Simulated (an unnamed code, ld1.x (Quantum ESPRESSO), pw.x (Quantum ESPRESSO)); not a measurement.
## tantalum: does the RRKJ potential hold in the solid?

| Quantity | Value |
| --- | --- |
| Element | tantalum |
| Generator | ld1.x (Quantum ESPRESSO) 7.5 |
| Type | norm-conserving RRKJ (Kleinman–Bylander form) |
| Functional | PBEsol |
| Relativity | scalar-relativistic |
| Frozen core | [Xe] 4f14 |
| Valence charge | 5 |
| Reference configuration | 5d3 6s2 6p0 |
| Partial waves | 6p (bound, empty): rc 3.20 bohr; 5d (bound): rc 2.35 bohr; 5f channel at -0.15 Ry: rc 2.85 bohr; 6s (bound): rc 2.15 bohr |
| Local potential | the s channel |
| Core correction | none |

Atomic tests: cutoffs needed: 25 Ry and 35 Ry (the cutoffs (Ry, on a coarse ladder) from which the occupation-weighted sum of valence levels, in a spherical-Bessel basis at the reference potential, stays within 10 and 1 mRy of its value at 400 Ry); ghost test: no extra level below or beside the all-electron valence levels (p, d, f, s tested) (spherical-Bessel basis up to 400 Ry, 20 bohr box); largest excitation error: -27 meV (all-electron minus pseudo) for 5d2 6s0 6p0, out of 7 test configurations.

Crystal test: bcc Ta in pw.x 7.5, no spin, 14³ k-points, Fermi–Dirac smearing 0.01 Ry, cutoffs 45/180 Ry. The reference is all-electron LAPW (unnamed code) with the same functional, mesh and smearing; V0 and B0 come from Birch–Murnaghan fits to the pressures at five volumes. Errors are pseudo minus all-electron; Δ is the rms difference of the E(V) curves that follow from these fits, minima aligned, over ±6 % about the mean V0. Mesh and smearing are coarse, so the numbers serve the comparison and aren't converged zero-temperature values; the lattice is a test structure that the element need not adopt.

All-electron: a0 = 3.282 Å (V0 = 17.68 Å³/atom), B0 = 206.9 GPa.

Question: How far does the potential miss the all-electron equation of state?

Answer: mean pressure error (GPa): -0.96; a0 (Å): 3.278; a0 error (%): -0.13; B0 error (%): -6.3; Δ (meV/atom): 3.5. The largest radius (3.20 bohr) exceeds half the bond length (2.68 bohr), so the spheres overlap, which is one possible source of error among others.

```csv
V (Å³/atom),P all-electron (GPa),P pseudo (GPa)
16.673,13.61,11.71
17.112,7.22,5.89
17.551,1.56,0.68
17.990,-3.46,-3.95
18.429,-7.90,-8.09
```

Question: At the middle volume, how do free energy and pressure move when the wave cutoff is lowered (ecutrho kept at four times it)?

Answer:

| cutoff (Ry) | shift of F (meV/atom) | shift of P (GPa) |
| --- | --- | --- |
| 20 | +327.8 | -14.15 |
| 27 | +23.4 | -0.93 |
| 36 | +4.0 | +0.16 |

Input at the middle volume:

```
&control
  calculation='scf', prefix='x', pseudo_dir='./', outdir='./tmp', tstress=.true., disk_io='none'
/
&system
  ibrav=0, nat=1, ntyp=1, ecutwfc=45, ecutrho=180, nbnd=9,
  occupations='smearing', smearing='fd', degauss=0.01
/
&electrons
  conv_thr=1e-09, mixing_beta=0.4, electron_maxstep=70
/
ATOMIC_SPECIES
Ta 1.0 Ta.UPF
CELL_PARAMETERS angstrom
  -1.63712042 1.63712042 1.63712042
  1.63712042 -1.63712042 1.63712042
  1.63712042 1.63712042 -1.63712042
ATOMIC_POSITIONS crystal
Ta 0.0000 0.0000 0.0000
K_POINTS automatic
14 14 14 0 0 0
```

```bash
pw.x < Ta.scf.in > Ta.scf.out
```

Lines of the output:

```
Message from routine setup:
     using ibrav=0 with symmetry is DISCOURAGED, use correct ibrav instead
     lattice parameter (alat)  =       5.3585  a.u.
     unit-cell volume          =     118.4400 (a.u.)^3
     number of electrons       =         5.00
     number of Kohn-Sham states=            9
     kinetic-energy cutoff     =      45.0000  Ry
     charge density cutoff     =     180.0000  Ry
     scf convergence threshold =      1.0E-09
     Exchange-correlation= PBESOL
     number of k points=   104  Fermi-Dirac smearing, width (Ry)=  0.0100
     iteration #  1     ecut=    45.00 Ry     beta= 0.40
     total energy              =     -10.15557016 Ry
     estimated scf accuracy    <       0.02011060 Ry
     iteration #  2     ecut=    45.00 Ry     beta= 0.40
     total energy              =     -10.15448589 Ry
     estimated scf accuracy    <       0.00453256 Ry
     iteration #  3     ecut=    45.00 Ry     beta= 0.40
     total energy              =     -10.15506689 Ry
     estimated scf accuracy    <       0.00006923 Ry
     iteration #  4     ecut=    45.00 Ry     beta= 0.40
     total energy              =     -10.15507506 Ry
     estimated scf accuracy    <       0.00000546 Ry
     iteration #  5     ecut=    45.00 Ry     beta= 0.40
     total energy              =     -10.15507599 Ry
     estimated scf accuracy    <       0.00000019 Ry
     iteration #  6     ecut=    45.00 Ry     beta= 0.40
     total energy              =     -10.15507602 Ry
     estimated scf accuracy    <          1.9E-09 Ry
     iteration #  7     ecut=    45.00 Ry     beta= 0.40
     the Fermi energy is    12.1065 ev
!    total energy              =     -10.15507602 Ry
     estimated scf accuracy    <          1.9E-11 Ry
     smearing contrib. (-TS)   =      -0.00547346 Ry
     The total energy is F=E-TS. E is the sum of the following terms:
     one-electron contribution =       7.58925913 Ry
     hartree contribution      =       0.04018382 Ry
     xc contribution           =      -3.07487812 Ry
     ewald contribution        =     -14.70416740 Ry
     convergence has been achieved in   7 iterations
          total   stress  (Ry/bohr**3)                   (kbar)     P=        6.84
     Message from routine punch:
     Nothing written, as per user request (disk_io='none')
```

The run at the middle volume (104 k-points, 7 iterations) took about 7.4 s on one core of a shared host (Neoverse-V1, 32 threads, 247 GiB, load 24).
